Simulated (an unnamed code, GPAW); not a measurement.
## Ballistic transport through a Na chain with CO on top of one atom, from relaxation to T(E)

Wanted: T(E) of a Na chain with CO on top of one atom at a relaxed geometry in two programs, beside the unrelaxed structure.

Program: GPAW 26.7.0 and the unnamed code. Level of theory: unnamed-code plane waves; relaxation of the junction with the lead ends held, in the first sound run; inputs show where later runs differ. Results are calculated unless marked as measured.

## Step 1: Starting point

The cell holds 17 atoms: 15 Na, 1 C and 1 O. Cell: a = 9.000 Å, b = 9.000 Å, c = 49.500 Å, α = 90.0°, β = 90.0°, γ = 90.0°. Regions: left lead, 7 atoms (7 Na); channel, 3 atoms (1 Na, 1 C and 1 O); right lead, 7 atoms (7 Na). Vacuum lies along a and b. The structure is stacked along c, and the current runs across the ab planes.

## Step 2: Relaxing the atoms

Transmission follows bond lengths closely, so the atoms between the held lead ends are relaxed first, from a slightly shaken start that lets symmetry break.

File input.yaml:

```yaml
crystal:
  lattice:
    - [9.0, 0.0, 0.0]
    - [0.0, 9.0, 0.0]
    - [0.0, 0.0, 49.5]
  atoms:
    - { symbol: Na, position: [0.5, 0.5, 0.0333333333] }
    - { symbol: Na, position: [0.5, 0.5, 0.1] }
    - { symbol: Na, position: [0.5, 0.5, 0.1666666667] }
    - { symbol: Na, position: [0.5, 0.5, 0.2333333333] }
    - { symbol: Na, position: [0.5, 0.5, 0.3] }
    - { symbol: Na, position: [0.5036708748, 0.5011281043, 0.3663394112] }
    - { symbol: Na, position: [0.4957991938, 0.4936845958, 0.4333446293] }
    - { symbol: Na, position: [0.4972981097, 0.4970928135, 0.499865473] }
    - { symbol: C, position: [0.7269605129, 0.4924107239, 0.5005606949] }
    - { symbol: O, position: [0.84926607, 0.506198747, 0.5003579201] }
    - { symbol: Na, position: [0.4984271849, 0.5044766551, 0.5666792645] }
    - { symbol: Na, position: [0.5023030699, 0.5003574236, 0.6339978978] }
    - { symbol: Na, position: [0.5, 0.5, 0.7] }
    - { symbol: Na, position: [0.5, 0.5, 0.7666666667] }
    - { symbol: Na, position: [0.5, 0.5, 0.8333333333] }
    - { symbol: Na, position: [0.5, 0.5, 0.9] }
    - { symbol: Na, position: [0.5, 0.5, 0.9666666667] }
kpoints:
  mp_grid: { grid: [1, 1, 2] }
hamiltonian:
  xc: pbe
scf:
  occupations: { method: fermi_dirac, width: 0.1 }
relax:
  f_tol: 0.03
  max_steps: 80
  constraints: [{ sites: [0, 1, 2, 3, 4, 12, 13, 14, 15, 16] }]
```

Command:

```sh
$ dft run input.yaml --threads 4 --pin off --max-ram 8192MiB --backend cpu --events-out ev --progress --plain --runs-dir out
```

Numbers of over 12 decimals in the logs are rounded to 6 here.

The log of the run:

```text
Engine: dft, x86_64-unknown-linux-gnu
Pseudopotentials: kind: paw
Pseudopotential: Na, paw, valence charge 9, recommended cutoff 420 eV (normal), Na.paw
Pseudopotential: C, paw, valence charge 4, recommended cutoff 420 eV (normal), C.paw
Pseudopotential: O, paw, valence charge 6, recommended cutoff 420 eV (normal), O.paw
Functional definition: PBE
  parameter kappa = 0.804
  parameter beta = 0.066725
  exchange = pbe_x(kappa = kappa, mu = beta*pi^2/3)
  correlation = pbe_c(beta = beta)
Crystal: 17 atoms, lattice volume = 4009.500 Å³
Basis set: ecut = 420 eV, 78353 PW (Γ), exchange–correlation on 128×128×720 points (8 copies of the dense FFT grid, shifted against one another)
Bands: 90, of which v1, the nominal top of the filled ones, is band 73 counted from 1 (72 counted from 0)
Symmetry: 1 space group operations
Space group: P1 (ITA 1), of the structure as read, at distance tolerance 1.6e-4 Å
k-points: 2
Non-local potential: Na, projectors of the file, l = 0: 3, l = 1: 2, l = 2: 1
Non-local potential: C, projectors of the file, l = 0: 2, l = 1: 2, l = 2: 1
Non-local potential: O, projectors of the file, l = 0: 2, l = 1: 2, l = 2: 1
PAW form: soft (Blöchl's): semilocal exchange-correlation on the pseudo side does not see the compensation charge
PAW one-centre angular grid: Na, 110 points (default); XC on 64 Gauss nodes
PAW one-centre angular grid: C, 110 points (default); XC on 64 Gauss nodes
PAW one-centre angular grid: O, 110 points (default); XC on 64 Gauss nodes
Initial density: superposition of atomic densities (neutral atoms: chi_scale 0, normalization atom), corrected by the library's trained network
Initial wavefunctions: pseudopotential atomic-orbital guess
Functional: x = pbe(κ = 0.804, μ = 0.219515), c = pbe(β = 0.066725)
SCF iter   1: F=—  HF=-23104.064083 eV  |F-HF|=—  |Δ(HF+E_count)|=         —  Δρ=1.78e-3  dr2=8.95e-1  ethr=1.77e-3  ⟨swp⟩=19.0  Hψ=1045  notcnv=0
preconditioner: auto → LDOS  [metal: Δε(μ)=0.069 eV  Ē_g=2.031 eV  σ=0.100 eV  W_gap=0.17  n_scr=260 (ndim 8)  ℏωp=2.3 eV  f_vac=0.662  D(μ)=9.18/eV (n_scr^D=10)  β→1.0]
SCF iter   2: F=—  HF=-23104.015530 eV  |F-HF|=—  |Δ(HF+E_count)|=   4.86e-2  Δρ=1.49e-3  dr2=1.08e0  ethr=6.17e-4  ⟨swp⟩=7.0  Hψ=382  notcnv=0
SCF iter   3: F=—  HF=-23103.987452 eV  |F-HF|=—  |Δ(HF+E_count)|=   2.81e-2  Δρ=5.49e-4  dr2=4.40e-2  ethr=6.17e-4  ⟨swp⟩=3.5  Hψ=257  notcnv=0
SCF iter   4: F=—  HF=-23103.980441 eV  |F-HF|=—  |Δ(HF+E_count)|=   7.01e-3  Δρ=2.31e-4  dr2=1.83e-2  ethr=3.03e-5  ⟨swp⟩=2.0  Hψ=213  notcnv=0
SCF iter   5: F=—  HF=-23103.982818 eV  |F-HF|=—  |Δ(HF+E_count)|=   2.38e-3  Δρ=9.94e-5  dr2=3.29e-3  ethr=1.26e-5  ⟨swp⟩=2.0  Hψ=220  notcnv=0
SCF iter   6: F=—  HF=-23103.983187 eV  |F-HF|=—  |Δ(HF+E_count)|=   3.69e-4  Δρ=3.92e-5  dr2=1.30e-4  ethr=2.27e-6  ⟨swp⟩=2.0  Hψ=186  notcnv=0
SCF iter   7: F=-23103.983202 eV  HF=-23103.983200 eV  |F-HF|=1.65e-6  |Δ(HF+E_count)|=   1.30e-5  Δρ=6.63e-6  dr2=4.10e-6  ethr=1.55e-8  ⟨swp⟩=4.0  Hψ=600  notcnv=0
SCF 1 converged in 7 iterations: F = -23103.983202 eV  dr2 = 4.10e-6
  greatest PAW one-centre occupation: 0.999 electrons in one spin orbital (limit 2), on the Na atom at site 7 (counted from 0), in its partial waves of l = 0
relax step   1: F+E_penalty+E_count = -23103.98320207 eV  Δ(F+E_penalty+E_count) = +0.000e0 eV  max|allowed force component| = 4.883e0 eV/Å  Δτ_max = 0.0000 Å  (7 SCF iters, dr2 threshold 2.25e-5 eV, accepted)
Initial density: handed on by an earlier stage of this run
Initial wavefunctions: those handed on with the density
iter 1 solved again at ethr=1.16e-4 eV; its pass at ethr=3.10e-3 eV (dr2=1.68e-1 eV) is discarded
SCF iter   1: F=—  HF=-23104.365842 eV  |F-HF|=—  |Δ(HF+E_count)|=         —  Δρ=3.07e-3  dr2=1.75e-1  ethr=1.16e-4  ⟨swp⟩=1.0  Hψ=637  notcnv=0
preconditioner: auto → LDOS  [metal: Δε(μ)=0.049 eV  Ē_g=1.983 eV  σ=0.100 eV  W_gap=0.12  n_scr=260 (ndim 8)  ℏωp=2.3 eV  f_vac=0.657  D(μ)=9.92/eV (n_scr^D=10)  β→1.0]
SCF iter   2: F=—  HF=-23104.335430 eV  |F-HF|=—  |Δ(HF+E_count)|=   3.04e-2  Δρ=1.16e-3  dr2=5.02e-2  ethr=1.16e-4  ⟨swp⟩=3.0  Hψ=338  notcnv=0
SCF iter   3: F=—  HF=-23104.332498 eV  |F-HF|=—  |Δ(HF+E_count)|=   2.93e-3  Δρ=1.81e-4  dr2=1.18e-3  ethr=3.46e-5  ⟨swp⟩=3.0  Hψ=360  notcnv=0
SCF iter   4: F=—  HF=-23104.332532 eV  |F-HF|=—  |Δ(HF+E_count)|=   3.41e-5  Δρ=3.70e-5  dr2=1.01e-4  ethr=8.16e-7  ⟨swp⟩=2.0  Hψ=302  notcnv=0
SCF iter   5: F=—  HF=-23104.333068 eV  |F-HF|=—  |Δ(HF+E_count)|=   5.35e-4  Δρ=1.59e-5  dr2=1.48e-5  ethr=6.94e-8  ⟨swp⟩=3.0  Hψ=309  notcnv=0
SCF iter   6: F=—  HF=-23104.333172 eV  |F-HF|=—  |Δ(HF+E_count)|=   1.04e-4  Δρ=5.06e-6  dr2=3.29e-6  ethr=1.02e-8  ⟨swp⟩=4.0  Hψ=477  notcnv=0
SCF iter   7: F=-23104.333179 eV  HF=-23104.333179 eV  |F-HF|=3.18e-7  |Δ(HF+E_count)|=   6.85e-6  Δρ=1.79e-6  dr2=3.25e-7  ethr=2.27e-9  ⟨swp⟩=2.0  Hψ=508  notcnv=0
SCF 2 converged in 7 iterations: F = -23104.333179 eV  dr2 = 3.25e-7
  greatest PAW one-centre occupation: 0.999 electrons in one spin orbital (limit 2), on the Na atom at site 6 (counted from 0), in its partial waves of l = 0
relax step   2: F+E_penalty+E_count = -23104.33317925 eV  Δ(F+E_penalty+E_count) = -3.500e-1 eV  max|allowed force component| = 1.111e0 eV/Å  Δτ_max = 0.1166 Å  (7 SCF iters, dr2 threshold 1.00e-4 eV, accepted)
SCF iter   1: F=—  HF=-23104.489769 eV  |F-HF|=—  |Δ(HF+E_count)|=         —  Δρ=3.05e-3  dr2=1.64e-1  ethr=1.51e-3  ⟨swp⟩=7.0  Hψ=491  notcnv=0
preconditioner: auto → LDOS  [metal: Δε(μ)=0.085 eV  Ē_g=1.992 eV  σ=0.100 eV  W_gap=0.21  n_scr=260 (ndim 8)  ℏωp=2.3 eV  f_vac=0.656  D(μ)=9.68/eV (n_scr^D=10)  β→1.0]
SCF iter   2: F=—  HF=-23104.471682 eV  |F-HF|=—  |Δ(HF+E_count)|=   1.81e-2  Δρ=1.09e-3  dr2=4.85e-2  ethr=1.13e-4  ⟨swp⟩=2.0  Hψ=356  notcnv=0
SCF iter   3: F=—  HF=-23104.465093 eV  |F-HF|=—  |Δ(HF+E_count)|=   6.59e-3  Δρ=2.08e-4  dr2=1.28e-3  ethr=3.34e-5  ⟨swp⟩=2.0  Hψ=330  notcnv=0
SCF iter   4: F=—  HF=-23104.466033 eV  |F-HF|=—  |Δ(HF+E_count)|=   9.40e-4  Δρ=4.33e-5  dr2=1.92e-4  ethr=8.83e-7  ⟨swp⟩=3.0  Hψ=309  notcnv=0
SCF iter   5: F=—  HF=-23104.466360 eV  |F-HF|=—  |Δ(HF+E_count)|=   3.27e-4  Δρ=2.24e-5  dr2=3.19e-5  ethr=1.32e-7  ⟨swp⟩=2.0  Hψ=304  notcnv=0
SCF iter   6: F=-23104.466371 eV  HF=-23104.466370 eV  |F-HF|=1.08e-6  |Δ(HF+E_count)|=   9.83e-6  Δρ=4.72e-6  dr2=1.20e-6  ethr=2.20e-8  ⟨swp⟩=4.0  Hψ=481  notcnv=0
SCF 3 converged in 6 iterations: F = -23104.466371 eV  dr2 = 1.20e-6
[...]
relax step  24: F+E_penalty+E_count = -23104.69377554 eV  Δ(F+E_penalty+E_count) = -1.370e-3 eV  max|allowed force component| = 1.978e-1 eV/Å  Δτ_max = 0.1456 Å  (5 SCF iters, dr2 threshold 1.43e-5 eV, accepted)
relax step  25: F+E_penalty+E_count = -23104.69401144 eV  Δ(F+E_penalty+E_count) = -2.359e-4 eV  max|allowed force component| = 4.487e-1 eV/Å  Δτ_max = 0.1917 Å  (5 SCF iters, dr2 threshold 3.91e-5 eV, accepted)
relax step  26: F+E_penalty+E_count = -23104.69656928 eV  Δ(F+E_penalty+E_count) = -2.558e-3 eV  max|allowed force component| = 2.783e-1 eV/Å  Δτ_max = 0.1579 Å  (5 SCF iters, dr2 threshold 1.00e-4 eV, accepted)
relax step  27: F+E_penalty+E_count = -23104.69887739 eV  Δ(F+E_penalty+E_count) = -2.308e-3 eV  max|allowed force component| = 3.607e-1 eV/Å  Δτ_max = 0.1816 Å  (5 SCF iters, dr2 threshold 2.98e-5 eV, accepted)
relax step  28: F+E_penalty+E_count = -23104.69835215 eV  Δ(F+E_penalty+E_count) = +5.252e-4 eV  max|allowed force component| = 5.512e-1 eV/Å  Δτ_max = 0.1958 Å  (5 SCF iters, dr2 threshold 5.00e-5 eV, rejected (line search))
relax step  29: F+E_penalty+E_count = -23104.70185199 eV  Δ(F+E_penalty+E_count) = -2.975e-3 eV  max|allowed force component| = 1.921e-2 eV/Å  Δτ_max = 0.0979 Å  (7 SCF iters, accepted)
relax step  30: F+E_penalty+E_count = -23104.70332333 eV  Δ(F+E_penalty+E_count) = -1.471e-3 eV  max|allowed force component| = 5.923e-2 eV/Å  Δτ_max = 0.0971 Å  (7 SCF iters, accepted)
relax step  31: F+E_penalty+E_count = -23104.70386239 eV  Δ(F+E_penalty+E_count) = -5.391e-4 eV  max|allowed force component| = 2.973e-1 eV/Å  Δτ_max = 0.1464 Å  (7 SCF iters, accepted)
relax step  32: F+E_penalty+E_count = -23104.70617982 eV  Δ(F+E_penalty+E_count) = -2.317e-3 eV  max|allowed force component| = 1.601e-1 eV/Å  Δτ_max = 0.1443 Å  (5 SCF iters, dr2 threshold 8.84e-5 eV, accepted)
relax step  33: F+E_penalty+E_count = -23104.70717977 eV  Δ(F+E_penalty+E_count) = -9.999e-4 eV  max|allowed force component| = 4.175e-2 eV/Å  Δτ_max = 0.1349 Å  (5 SCF iters, dr2 threshold 7.43e-6 eV, accepted)
relax step  34: F+E_penalty+E_count = -23104.70758993 eV  Δ(F+E_penalty+E_count) = -4.102e-4 eV  max|allowed force component| = 3.069e-1 eV/Å  Δτ_max = 0.1852 Å  (7 SCF iters, accepted)
relax step  35: F+E_penalty+E_count = -23104.70888596 eV  Δ(F+E_penalty+E_count) = -1.296e-3 eV  max|allowed force component| = 4.487e-2 eV/Å  Δτ_max = 0.0309 Å  (4 SCF iters, dr2 threshold 6.41e-6 eV, accepted)
relax step  36: F+E_penalty+E_count = -23104.70893347 eV  Δ(F+E_penalty+E_count) = -4.751e-5 eV  max|allowed force component| = 4.026e-2 eV/Å  Δτ_max = 0.0054 Å  (4 SCF iters, accepted)
relax step  37: F+E_penalty+E_count = -23104.70865320 eV  Δ(F+E_penalty+E_count) = +2.803e-4 eV  max|allowed force component| = 4.415e-2 eV/Å  Δτ_max = 0.1987 Å  (7 SCF iters, rejected (line search))
relax step  38: F+E_penalty+E_count = -23104.70967723 eV  Δ(F+E_penalty+E_count) = -7.438e-4 eV  max|allowed force component| = 4.486e-2 eV/Å  Δτ_max = 0.0964 Å  (7 SCF iters, accepted)
relax step  39: F+E_penalty+E_count = -23104.71002137 eV  Δ(F+E_penalty+E_count) = -3.441e-4 eV  max|allowed force component| = 3.171e-2 eV/Å  Δτ_max = 0.0487 Å  (5 SCF iters, dr2 threshold 1.62e-6 eV, accepted)
relax step  40: F+E_penalty+E_count = -23104.71050971 eV  Δ(F+E_penalty+E_count) = -4.883e-4 eV  max|allowed force component| = 9.571e-3 eV/Å  Δτ_max = 0.0946 Å  (7 SCF iters, accepted)
SCF iter   1: F=—  HF=-23104.719305 eV  |F-HF|=—  |Δ(HF+E_count)|=         —  Δρ=2.15e-3  dr2=5.94e-2  ethr=3.46e-4  ⟨swp⟩=4.0  Hψ=460  notcnv=0
preconditioner: auto → LDOS  [metal: Δε(μ)=0.198 eV  Ē_g=1.946 eV  σ=0.100 eV  W_gap=0.46  n_scr=260 (ndim 8)  ℏωp=2.3 eV  f_vac=0.648  D(μ)=9.61/eV (n_scr^D=10)  β→1.0]
SCF iter   2: F=—  HF=-23104.712753 eV  |F-HF|=—  |Δ(HF+E_count)|=   6.55e-3  Δρ=5.63e-4  dr2=1.84e-2  ethr=4.10e-5  ⟨swp⟩=2.0  Hψ=319  notcnv=0
SCF iter   3: F=—  HF=-23104.710794 eV  |F-HF|=—  |Δ(HF+E_count)|=   1.96e-3  Δρ=1.14e-4  dr2=1.84e-3  ethr=1.27e-5  ⟨swp⟩=2.0  Hψ=295  notcnv=0
SCF iter   4: F=—  HF=-23104.710804 eV  |F-HF|=—  |Δ(HF+E_count)|=   1.07e-5  Δρ=5.04e-5  dr2=1.23e-4  ethr=1.27e-6  ⟨swp⟩=2.0  Hψ=292  notcnv=0
SCF iter   5: F=—  HF=-23104.710853 eV  |F-HF|=—  |Δ(HF+E_count)|=   4.86e-5  Δρ=7.56e-6  dr2=2.88e-6  ethr=8.51e-8  ⟨swp⟩=2.0  Hψ=306  notcnv=0
SCF iter   6: F=—  HF=-23104.710799 eV  |F-HF|=—  |Δ(HF+E_count)|=   5.36e-5  Δρ=2.14e-6  dr2=4.71e-7  ethr=1.99e-9  ⟨swp⟩=3.0  Hψ=313  notcnv=0
SCF iter   7: F=-23104.710800 eV  HF=-23104.710800 eV  |F-HF|=2.07e-8  |Δ(HF+E_count)|=   1.07e-6  Δρ=8.15e-7  dr2=4.04e-8  ethr=6.90e-11  ⟨swp⟩=6.0  Hψ=634  notcnv=0
SCF 41 converged in 7 iterations: F = -23104.710800 eV  dr2 = 4.04e-8
relax step  41: F+E_penalty+E_count = -23104.71080021 eV  Δ(F+E_penalty+E_count) = -2.905e-4 eV  max|allowed force component| = 1.069e-2 eV/Å  Δτ_max = 0.0779 Å  (7 SCF iters, accepted)
SCF converged after 7 iterations
Free energy (F): -23104.710800 eV
Harris-Foulkes:  -23104.710800 eV  (|F-HF|=2.07e-8)
Internal energy: -23104.383830 eV  (E = F + TS)
E sigma→0 (E₀):  -23104.547315 eV
Entropy (-TS):   -0.326970 eV (-19.234 meV/atom)
Fermi energy:    -2.242799 eV
--- Per-component energies (eV) ---
  E_band       = -4347.984634
  E_kinetic    = 2048.483544
  E_local      = -33805.386392  (includes V_loc(G=0)·N_el)
  E_nonlocal   = 1803.339887
  E_hartree    = 13559.619167
  E_xc         = -680.696548
  E_vxc        = -870.536423  (∫ρ·V_xc dr)
  E_paw        = -4205.061681  (= ΣΔE_a)
  E_vpaw       = -643.130317  (= ΣTr[D̂ρ^β])
  E_aug_tail   = 0.001958  (compensation charges beyond the density's cutoff)
  E_ewald      = -1824.683765
  E_smearing   = -0.326970  (= −TS)
  E_closure    = -0.000000  (closes the sum)
  Σ components = -23104.710800   (vs F -23104.710800, Δ=0.00e0)
--- Forces (eV/Å), atoms counted from 1 ---
  atom   1  Na     0.00000074    -0.00000019    -0.00203286
  atom   2  Na    -0.00000018    -0.00000007     0.00298681
  atom   3  Na    -0.00009651     0.00003404    -0.00565498
  atom   4  Na     0.00087235    -0.00029449     0.01125512
  atom   5  Na    -0.00043127     0.00012951     0.14978337
  atom   6  Na    -0.00167936    -0.00112296     0.00286736
  atom   7  Na     0.00153497    -0.00042993    -0.00175807
  atom   8  Na    -0.00763347     0.00042277    -0.00091640
  atom   9  C      0.01068698     0.00130693     0.00522460
  atom  10  O     -0.00564685     0.00148170    -0.00196426
  atom  11  Na     0.00202123     0.00037250     0.00143482
  atom  12  Na     0.00042255    -0.00055883    -0.00151417
  atom  13  Na    -0.00088936    -0.00110005    -0.15294261
  atom  14  Na     0.00093966    -0.00046575    -0.01160902
  atom  15  Na    -0.00009792     0.00007174     0.00592156
  atom  16  Na    -0.00000080    -0.00000132    -0.00315734
  atom  17  Na     0.00000098    -0.00000046     0.00209061
  max |Σ_I F_I| component: 1.55e-4 eV/Å
--- Relaxed structure (41 steps of the walk, 37 accepted, 0 SCFs on fresh bases) ---
  F+E_penalty+E_count = -23104.71080021 eV   max|allowed force component| = 1.069e-2 eV/Å
  atoms:
    - { symbol: Na, position: [0.5, 0.5, 0.0333333333] }
    - { symbol: Na, position: [0.5, 0.5, 0.1] }
    - { symbol: Na, position: [0.5, 0.5, 0.1666666667] }
    - { symbol: Na, position: [0.5, 0.5, 0.2333333333] }
    - { symbol: Na, position: [0.5, 0.5, 0.300000] }
    - { symbol: Na, position: [0.511853, 0.495721, 0.374421] }
    - { symbol: Na, position: [0.445210, 0.516458, 0.446871] }
    - { symbol: Na, position: [0.675197, 0.429965, 0.500794] }
    - { symbol: C, position: [0.935183, 0.424712, 0.525713] }
    - { symbol: O, position: [1.021823, 0.462243, 0.541232] }
    - { symbol: Na, position: [0.431461, 0.506805, 0.553354] }
    - { symbol: Na, position: [0.512579, 0.490399, 0.625370] }
    - { symbol: Na, position: [0.5, 0.5, 0.700000] }
    - { symbol: Na, position: [0.5, 0.5, 0.766667] }
    - { symbol: Na, position: [0.5, 0.5, 0.8333333333] }
    - { symbol: Na, position: [0.5, 0.5, 0.900000] }
    - { symbol: Na, position: [0.5, 0.5, 0.966667] }
```

Run time: 4.8 min. Hardware: 4 threads of Intel Xeon Platinum 8488C (Sapphire Rapids), shared host; peak memory 3.9 GiB; 18 min of CPU time.

This run has no spin polarisation although its electron count is odd.

Step by step (22 of 41):

| step | energy less that of the first step (eV) | largest force component (eV/Å) |
| --- | --- | --- |
| 1 | 0.0000 | 4.8834 |
| 3 | -0.4832 | 0.6849 |
| 5 | -0.5487 | 1.2800 |
| 7 | -0.6332 | 0.8263 |
| 9 | -0.6846 | 0.0972 |
| 11 | -0.6729 | 1.4386 |
| 12 | -0.6927 | 0.6513 |
| 14 | -0.6995 | 0.0166 |
| 16 | -0.7040 | 0.0912 |
| 18 | -0.7060 | 0.0381 |
| 20 | -0.7073 | 0.1176 |
| 22 | -0.7083 | 0.1046 |
| 24 | -0.7106 | 0.1978 |
| 26 | -0.7134 | 0.2783 |
| 28 | -0.7151 | 0.5512 |
| 30 | -0.7201 | 0.0592 |
| 31 | -0.7207 | 0.2973 |
| 33 | -0.7240 | 0.0418 |
| 35 | -0.7257 | 0.0449 |
| 37 | -0.7255 | 0.0441 |
| 39 | -0.7268 | 0.0317 |
| 41 | -0.7276 | 0.0107 |

Relaxation steps 11, 21, 28, 37 were tried and not accepted.

The atoms that moved most (Å):

| atom | dx | dy | dz | length |
| --- | --- | --- | --- | --- |
| O10 | 1.553 | -0.396 | 2.023 | 2.581 |
| C9 | 1.874 | -0.609 | 1.245 | 2.331 |
| Na8 | 1.601 | -0.604 | 0.046 | 1.712 |
| Na11 | -0.603 | 0.021 | -0.660 | 0.894 |
| Na7 | -0.455 | 0.205 | 0.670 | 0.835 |
| Na12 | 0.092 | -0.090 | -0.427 | 0.446 |
| Na6 | 0.074 | -0.049 | 0.400 | 0.410 |

This step gave:

```yaml
free_energy: -23104.7108 eV
smearing_term_ts: 0.3270 eV
symmetry_operations: 1
```

The relaxation lowered the energy of the cell by 0.728 eV.

(Part 1 of 4 ends here.)

[Logs are printed without paths, hosts, clocks, repeated set-up lines and the standing remarks that a program may print on its own settings, such as how far it seeks lower states.]

[Hosts, paths, dates, database ids (printed as entryN), source tags and the programs' standing remarks are cut or masked in the printed files.]
